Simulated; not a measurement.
The calculation used an electronic-structure code, DFT PBE, scalar-relativistic, plane waves, PAW. Settings: cutoff 420 eV, Γ-centred meshes spaced at most about 0.3 Å⁻¹, and about 0.25 Å⁻¹ or finer for metals (2π included), Gaussian smearing. No spin polarisation.

Formation energies are uncorrected and refer to the elements' standard structures at the same level.

These are static total energies at zero pressure. The comparison covers the computed candidates alone. These runs have no spin–orbit coupling, which can matter for Te. The reference forms of Se and Te are held partly by dispersion forces, which this level lacks.

A search for Cd2TeSe5 gave 4 distinct relaxed structures. Coordination counts Se atoms around Cd and Te (those within 1.25 times the shortest such distance or 1.15 times the sum of covalent radii). Cells relaxed within their symmetry can be saddle points.

Q: Which structure of Cd2TeSe5 came out lowest?

A: The one with space group I4/m (No. 87), reached from: Li2BiF5 type (I4/m). It has a = 7.700 Å, c = 6.965 Å, 25.8 Å³/atom, no gap on the mesh. Cd has 4 Se at 2.72 Å; around Te lie 4 Se at 2.85 Å and 2 Se at 3.48 Å; Se on a site of symmetry m is surrounded by 2 Cd at 2.72 Å, 1 Se at 2.74 Å and 1 Te at 2.85 Å; around Se on a site of symmetry 4/m lie 4 Se at 2.74 Å. Its energy over the elements is −0.19 eV/atom. Whether it is stable depends on the other phases of the system, which aren't compared here. An observed structure of this formula, if there is one, may be missing.

Space group I4/m (No. 87). a = 7.700 Å, b = 7.700 Å, c = 6.965 Å, α = 90.00°, β = 90.00°, γ = 90.00°
```tsv
atom	site	symmetry	x	y	z
Cd	4d	-4..	0.5000	0.0000	0.2500
Te	2a	4/m..	0.0000	0.0000	0.0000
Se	8h	m..	0.6867	0.1968	0.0000
Se	2b	4/m..	0.0000	0.0000	0.5000
```

Q: How much higher is the C2/m structure with 24.7 Å³/atom and coordination Cd 5, Te 4 (reached from: Na5LiN2 type (C2), changed on relaxing)?

A: 40 meV/atom. It has no gap on its mesh.

Q: How much higher is the Pmm2 structure with 36.4 Å³/atom and coordination Cd 4, Te 2 (reached from: a cell proposed by chemical analogy)?

A: 93 meV/atom. Its gap on the mesh is 0.23 eV. It holds Se–Se chains (shortest 2.44 Å).

Some candidate types were left out of the draw beforehand, so a known form may be missing.
